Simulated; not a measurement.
An input:

```yaml
crystal:
  lattice:
    - [0.0, 2.2611878689, 2.2611878689]
    - [2.2611878689, 0.0, 2.2611878689]
    - [2.2611878689, 2.2611878689, 0.0]
  atoms:
    - { symbol: Ce, position: [0.0, 0.0, 0.0], spin: 1.0 }
hamiltonian:
  xc: lda
  pseudopotentials:
    kind: paw
    paw:
      Ce: "pseudopotentials/Ce.paw"
basis:
  ecutwfc: 420
  fft_grid_basis: typed
kpoints:
  mp_grid: { grid: [12, 12, 12], shift: [0, 0, 0] }
magnetization:
  spin_polarized: true
scf:
  occupations: { method: methfessel_paxton, width: 0.3 }
  lower_state_search: "off"
output:
  stress: true
```

Terminal output

```
Warning: the record states the generating functional pbe (its physics header spells it `PBE`), which answers neither for hamiltonian.xc's functional nor for the lda family's — results may be inconsistent (PPs are generated against a specific XC)
band count auto-derived: 16, from the close of a first SCF at 11 (N_el = 12.0; filled up to band 6; 11 by the electrons, moments and atoms)
Engine: dft, aarch64-unknown-linux-gnu
Pseudopotentials: kind: paw
Pseudopotential: Ce, paw, valence charge 12, recommended cutoff 420 eV (normal) 
Functional definition: SPW92
  exchange = slater_x
  correlation = pw_c
Crystal: 1 atoms, lattice volume = 23.123 Å³
Basis set: ecut = 420 eV, 459 PW (Γ)
Bands: 11, of which v1, the nominal top of the filled ones, is band 6 counted from 1 (5 counted from 0)
Symmetry: 48 space group operations
Space group: Fm-3m (ITA 225), of the structure as read, at distance tolerance 2.8e-5 Å
Magnetic group: BNS 225.116 (UNI 1618), of the structure as read, at distance tolerance 2.8e-5 Å
k-points: 72 of 1728
Non-local potential: Ce, projectors of the file, l = 0: 3, l = 1: 2, l = 2: 2, l = 3: 3
PAW form: soft (Blöchl's): semilocal exchange-correlation on the pseudo side does not see the compensation charge
PAW frozen core: Ce, regenerated for the run's functional, and the local potential with it (the file was generated under x = pbe(κ = 0.804, μ = 0.2195149727645171), c = pbe(β = 0.06672455060314922))
PAW one-centre angular grid: Ce, 590 points (default); XC on 64 Gauss nodes
Initial density: superposition of atomic densities (chi_scale 0.1, normalization cell)
Starting moments: Σ|m| = 1 μB on 1 of 1 site
Initial wavefunctions: pseudopotential atomic-orbital guess
Functional: x = slater, c = lda
SCF iter   1: F=—  HF=-6401.307679 eV  |F-HF|=—  |Δ(HF+E_count)|=         —  Δρ=1.45e-1 (↑1.45e-1 ↓1.33e-1)  dr2=1.10e1  dr2_m=1.95e-1  M=0.157 μB ∫|m|=0.158 μB  β_m=0.30  ethr=3.10e-3  ⟨swp⟩=4.6  Hψ=8398  notcnv=0
SCF iter   2: F=—  HF=-6398.485105 eV  |F-HF|=—  |Δ(HF+E_count)|=    2.82e0  S|Δr|=    0.00e0  Δρ=9.12e-2 (↑9.12e-2 ↓8.62e-2)  dr2=4.09e0  dr2_m=9.81e-2  M=0.133 μB ∫|m|=0.133 μB  β_m=0.30  ethr=3.10e-3  ⟨swp⟩=4.1  Hψ=5194  notcnv=0  defer=36
SCF iter   3: F=—  HF=-6398.739104 eV  |F-HF|=—  |Δ(HF+E_count)|=   2.54e-1  S|Δr|=    0.00e0  Δρ=1.67e-1 (↑1.67e-1 ↓8.57e-2)  dr2=1.22e1  dr2_m=3.80e-1  M=0.716 μB ∫|m|=0.716 μB  β_m=1.00  ethr=3.10e-3  ⟨swp⟩=5.6  Hψ=7667  notcnv=0  defer=21
SCF iter   4: F=—  HF=-6397.667436 eV  |F-HF|=—  |Δ(HF+E_count)|=    1.07e0  S|Δr|=    0.00e0  Δρ=6.19e-2 (↑6.19e-2 ↓2.27e-2)  dr2=7.62e-1  dr2_m=1.60e-1  M=0.140 μB ∫|m|=0.140 μB  β_m=0.30  ethr=3.10e-3  ⟨swp⟩=3.2  Hψ=5999  notcnv=0  defer=6
SCF iter   5: F=—  HF=-6397.917565 eV  |F-HF|=—  |Δ(HF+E_count)|=   2.50e-1  S|Δr|=    0.00e0  Δρ=5.13e-2 (↑5.13e-2 ↓3.51e-2)  dr2=1.36e0  dr2_m=4.35e-2  M=0.100 μB ∫|m|=0.100 μB  β_m=0.30  ethr=3.10e-3  ⟨swp⟩=4.1  Hψ=3933  notcnv=0  defer=3
SCF iter   6: F=—  HF=-6397.871882 eV  |F-HF|=—  |Δ(HF+E_count)|=   4.57e-2  S|Δr|=    0.00e0  Δρ=4.38e-2 (↑4.38e-2 ↓3.23e-2)  dr2=1.08e0  dr2_m=2.35e-2  M=0.082 μB ∫|m|=0.082 μB  β_m=0.30  ethr=3.10e-3  ⟨swp⟩=2.1  Hψ=2207  notcnv=0  defer=2
...
SCF iter   5: F=-6397.649169 eV  HF=-6397.649169 eV  |F-HF|=9.09e-12  |Δ(HF+E_count)|=  3.09e-11  S|Δr|=    0.00e0  Δρ=2.88e-7 (↑2.78e-7 ↓2.88e-7)  dr2=2.72e-11  dr2_m=7.44e-12  M=0.000 μB ∫|m|=0.000 μB  ethr=7.31e-12  ⟨swp⟩=1.2  Hψ=5315  notcnv=0
WARN: the starting moments were not kept: the SCF closed with an absolute magnetisation of 4.7e-6 μB, where they sum to 1 μB in size (1 site). That is at most 0.1 of that sum. Measured as dr2_m measures the in/out step, that magnetisation stands 5.0e-12 eV from none, at or under the dr2_threshold of 1.0e-7 eV: it is no larger than a step whose dr2_m would equal this threshold. The system may hold no moment; this SCF shows only that its start led to no more than that. This SCF took its magnetisation from the state that an earlier stage of the run handed on, and the starting moments (crystal.atoms[].spin, magnetization.per_species, magnetization.initial_magnetization, or on a non-collinear deck that types none of these the spinor_matrix: blocks that start its atoms; where the total moment is fixed, keep their sum and leave initial_magnetization as it is) reach it only through that state. Under a hybrid functional, moments that its semilocal warm-up loses can be held through it (magnetization.spin_locking: {lock_spins: true, release_at_the_exchange_loop: true}, refused in a deck that types no crystal.atoms[].spin or magnetization.per_species, and beside md: or magnetic_configurations:, beside output.atomic_orbital_hamiltonian at one k-point under exchange of full range, and beside output.current_voltage). To try another start, change the starting moments or, where the run itself opened from a saved state (the deck's checkpoint.read, a session's seed or a resume), run it without that state.
SCF 2 converged in 5 iterations: F = -6397.649169 eV  dr2 = 2.72e-11
this state was not tested for a lower state beside it, because cold or Methfessel-Paxton smearing, or corrected tetrahedra, fill the levels in a way that the test cannot read (fill_not_monotonic; see scf.lower_state_search)
SCF converged after 19 iterations (14 of them on 11 bands)
Magnetization: 0.0000 μB (6.0000 up, 6.0000 down)
Absolute magnetization: 0.0000 μB (∫|ρ↑−ρ↓|, with the PAW one-centre terms)
Spin contamination: 0.0000 ħ² per cell (⟨S²⟩ above its minimum at these occupations)
Per-site moments (μB) at R_I (Å): [(3.2226007191211977e-6, 1.319093552399657)]
Free energy (F): -6397.649169 eV
Harris-Foulkes:  -6397.649169 eV  (|F-HF|=9.09e-12)
Internal energy: -6397.682761 eV  (E = F + TS)
E sigma→0 (E₀):  -6397.657567 eV
Entropy (-TS):   0.033591 eV (33.591 meV/atom)
Fermi energy:    18.735824 eV
--- Per-component energies (eV) ---
  E_band       = 48.469419
  E_kinetic    = 377.207518
  E_local      = -250.008528  (includes V_loc(G=0)·N_el)
  E_nonlocal   = -35.550441
  E_hartree    = 88.441108
  E_xc         = -223.900713
  E_vxc        = -250.444233  (∫ρ·V_xc dr)
  E_paw        = -5303.207314  (= ΣΔE_a)
  E_vpaw       = 30.382820  (= ΣTr[D̂ρ^β])
  E_aug_tail   = 0.000000  (compensation charges beyond the density's cutoff)
  E_ewald      = -1051.099741
  E_core_change = 0.435350  (= ΣΔE_core)
  E_smearing   = 0.033591  (= −TS)
  E_closure    = 0.000000  (closes the sum)
  Σ components = -6397.649169   (vs F -6397.649169, Δ=0.00e0)
--- Stress (GPa, compression-positive) ---
       -0.356496       0.000000       0.000000
       -0.000000      -0.356496       0.000000
        0.000000      -0.000000      -0.356496
  P = ⅓ Tr σ = -0.3565 GPa (-3.565 kbar)
--- Band table (eV; the first three rows and the last of 144) ---
  k-point 0 ↑: bands = ["-16.2858", "3.3063", "3.3063", "3.3063", "16.2597", "18.3517", "19.1162", "19.1162", "19.1162", "20.0489", "20.0489", "20.0489", "20.3969", "20.3969", "20.3969", "24.4058"]
  k-point 1 ↑: bands = ["-16.2354", "2.9723", "3.2699", "3.2699", "16.6299", "18.2359", "19.0791", "19.1283", "19.1283", "19.7837", "19.7837", "20.0509", "20.4777", "20.7941", "20.7941", "24.2616"]
  k-point 2 ↑: bands = ["-16.0941", "2.1337", "3.1722", "3.1722", "17.2005", "18.3014", "18.9779", "19.1652", "19.1652", "19.5365", "19.5365", "20.0564", "20.7604", "21.2525", "21.2525", "24.1423"]
  k-point 71 ↓: bands = ["-15.1641", "0.6016", "0.6016", "1.6701", "17.3478", "18.6867", "18.6867", "18.8749", "19.5222", "19.5222", "19.8031", "19.9644", "20.8942", "20.8942", "23.5831", "28.9630"]
```

Command:

```sh
dft run input.yaml --threads 2 --pin off --max-ram 5120MiB --backend cpu --events-out ev --progress --plain --runs-dir out
```

On 2 threads of Arm Neoverse V2 (shared host) this took about 3.9 s of wall time and 7.4 s of CPU time, with 0.29 GiB at the peak.

With an open f shell the SCF can settle in more than one state.
